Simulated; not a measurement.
The calculation used DFT PBE, scalar-relativistic, plane waves, PAW. Plane waves to 420 eV, a 10×10×10 mesh through Γ for the 5-atom cell and 0.10 eV Gaussian smearing; collinear spin.

Energies over the elements count from the elements' standard structures at the same level (F₂ as a molecule), with no fitted energy shifts.

Question: Give a relaxed trial structure of a cubic metal made of Au, Cr and F, with a formation energy near −1.44 eV/atom, a density near 7.50 g/cm³ and a net moment near 0.7 μB per atom, in a cell of 5 atoms. Its symmetry should be Pm-3m (No. 221).

Answer: CrAuF3, space group Pm-3m (No. 221). Around Cr lie 6 F at 2.04 Å; Au is surrounded by 12 F at 2.88 Å (long contacts); F is surrounded by 2 Cr at 2.04 Å, 4 Au at 2.88 Å and 8 F at 2.88 Å.

```cif
data_structure
_symmetry_space_group_name_H-M 'Pm-3m'
_symmetry_Int_Tables_number 221
_cell_length_a 4.0767
_cell_length_b 4.0767
_cell_length_c 4.0767
_cell_angle_alpha 90.000
_cell_angle_beta 90.000
_cell_angle_gamma 90.000
_cell_volume 67.75
loop_
_atom_site_label
_atom_site_type_symbol
_atom_site_symmetry_multiplicity
_atom_site_Wyckoff_symbol
_atom_site_fract_x
_atom_site_fract_y
_atom_site_fract_z
_atom_site_occupancy
Cr1 Cr 1 a 0.00000 0.00000 0.00000 1
Au1 Au 1 b 0.50000 0.50000 0.50000 1
F1 F 3 d 0.50000 0.00000 0.00000 1
```

| Quantity | Value |
| --- | --- |
| Volume per atom | 13.55 Å³ |
| Density | 7.50 g/cm³ |
| Energy over the elements | −1.44 eV/atom |
| Gap on the 10×10×10 mesh of the 5-atom cell | 0 eV (a metal) |
| Net moment per atom | 0.71 μB |
| Moment by site | Cr 2.9 μB |

It was reached by relaxing an invented guess, and it needn't be the stable form of this composition. The answer needn't be unique; the calculation gave this one.

These runs have no spin–orbit coupling, which can matter for Au. In such compounds of Cr a zero gap at this level may well be an artefact, since no Hubbard U is applied. The magnetic state reached may not be the lowest. A structure relaxed within its symmetry needn't be a true minimum. Site moments count only spheres around the atoms; the net moment includes the space between them.

Wall time of the runs with 5 atoms in the input, where recorded: PBE single point, 6.4 s; PBE cell relaxation (2 runs), 34 to 97 s each. They ran on one thread of Intel Xeon at 2.7 GHz. Launch command: `dft run input.yaml --threads 1 --pin off --max-ram 2560MiB --backend cpu --events-out ev --progress --plain --runs-dir out`. The times give a sense of scale, and aren't a controlled comparison. The hosts were shared, and the program was a development build.
